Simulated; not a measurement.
## K2Te in the antifluorite structure, explained

**The experiment.** The Crystallography Open Database holds a cell as deposited of cubic K2Te (space group Fm-3m), temperature not stated (1963): a = 8.152 Å, 45.15 Å³/atom.

Method: PBEsol, scalar-relativistic; no spin polarisation; PAW, 420 eV, Γ-centred 8×8×8 mesh, 0.05 eV Gaussian smearing; PAW files: the program's generated set soft_2.

The start was a prototype's sites filled with these elements; the Crystallography Open Database holds the compound in this structure.

The relaxed structure (symmetry read at 0.01 Å). Symmetry: Fm-3m, No. 225, cubic system. The conventional cell has a = 8.093 Å, b = 8.093 Å, c = 8.093 Å, α = 90.00°, β = 90.00°, γ = 90.00°. K (site symmetry -43m) has 4 Te at 3.50 Å as nearest neighbours. Around Te (site symmetry m-3m) lie 8 K at 3.50 Å. (Shells end 15 % past the nearest neighbour.)

Task: Should it be a metal or an insulator?

Result: Formal charges K⁺, Te²⁻ balance and leave closed shells on every ion, so a band insulator is expected, and the gap is 2.16 eV.

Task: What kind of gap is it?

Result: It is indirect: 2.16 eV, against 2.23 eV for the smallest direct gap. Within 0.6 eV of the edges the projected states are 94 % Te 5p at the top of the valence band and 73 % K 4s at the bottom of the conduction band. The lowest excitation takes an electron from Te back to K, as in polar semiconductors.

Task: What fixes the bond lengths?

Result: Shannon's ionic radii give a check on the bond lengths: K⁺ with 4 neighbours 1.37 Å + Te²⁻ 2.21 Å (six-fold value) = 3.58 Å against a computed mean of 3.50 Å. Sums and bonds agree within 3 %, so ion sizes set the bond lengths.

Task: How stiff is it, in energy terms?

Result: B0·V0 = 14.3 GPa × 44.16 Å³ = 3.93 eV/atom sets the scale: near the minimum ΔE ≈ ½ B0 V0 x², with x = V/V0 − 1, and a pressure of 0.14 GPa squeezes the volume by about 1 %. At the ends of the curve: x = −4.0 % predicts 3.1 meV/atom and the run gives 3.3; x = +4.0 % predicts 3.2 meV/atom and the run gives 3.0. The lopsidedness is anharmonic: atoms resist being pushed together more than being pulled apart.

Task: Which Debye temperature follows from the elastic moduli?

Result: K = 14.2 GPa and G = 7.0 GPa (Hill). With a density of 2.579 g/cm³ (mean mass 68.6 u, 44.17 Å³/atom), K = 14.25 and G = 6.99 GPa from the unrounded constants, v_l = √((K + 4G/3)/ρ) = 3020 m/s and v_t = √(G/ρ) = 1650 m/s. The mean [(1/v_l³ + 2/v_t³)/3]^(−1/3) is 1840 m/s, and θ_D = (ħ/k_B)(6π²/V)^(1/3) v_m ≈ 150 K, with V the volume an atom.

All results together:

| Property | Result |
| --- | --- |
| Volume | 44.17 Å³/atom |
| Band gap | 2.16 eV |
| Smallest direct gap | 2.23 eV |
| Formation energy from the elements (0 K, uncorrected) | -1.00 eV/atom |
| Bulk modulus (Birch–Murnaghan) | 14.3 GPa |
| Pressure derivative B0′ | 4.5 |
| Shear modulus (Hill) | 7.0 GPa |
| Young's modulus | 18.0 GPa |
| Poisson's ratio | 0.29 |
| Elastically stable | yes |

**Comparison.** The computed cell (8.093 Å, 44.17 Å³/atom) differs from the database's by −2.2 % in volume, about −0.7 % in length. PBEsol was built to cure PBE's overestimate of volumes, and the static lattice lacks thermal expansion. The database's entry may also be off.

Kohn–Sham gaps of semilocal functionals lie under measured ones, often by a third or more. Scalar-relativistic only: spin–orbit splittings of the heavy atoms' levels are missing.

Wall times with 3 atoms in the input, where recorded: PBEsol single point (5 runs), 2.2 to 11 s each; PBEsol elastic-constant run, 51 s. They ran on 4 threads (processor not recorded). The times give a sense of scale, and aren't a controlled comparison. The program was a development build.
